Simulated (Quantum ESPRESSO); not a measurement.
CuO:

```
Cu O
1.0
     0.00000    2.32725    2.32725
     2.32725    0.00000    2.32725
     2.32725    2.32725    0.00000
Cu O
1 1
Direct
  0.00000 0.00000 0.00000
  0.25000 0.25000 0.25000
```

Measurements of this composition are mostly on another form, of space group No. 15.

Base run:

* Program: Quantum ESPRESSO 7.5
* Functional: PBE
* Potentials or basis: SSSP 1.3 efficiency PBE
* Cutoff: 748 eV
* Density cutoff: 5987 eV
* k mesh: 10 × 10 × 10
* Occupations: fermi-dirac, width 0.05 eV
* Spin: no spin polarisation
* Hubbard terms: Cu d U = 1 eV

Its results: band gap on the k mesh none (metal or under the smearing width); pressure -9.6 GPa.

Task: The run is repeated on the same cell with these changes: hubbard terms from Cu d U = 1 eV to Cu d U = 8 eV. What comes out?

Result: Band gap on the k mesh none (metal or under the smearing width); pressure -6.3 GPa.

Caveats: an odd number of electrons without spin polarisation forces a metal; a magnetic or distorted state may lie lower; the run has no spin polarisation; U without spin polarisation on a metal has little footing.

Time and hardware: two timed runs behind this (inputs of 2 atoms) needed 59 s of wall time each, on one thread of Intel Xeon Platinum 8259CL (Skylake/Cascade Lake). The hosts were shared with other jobs.
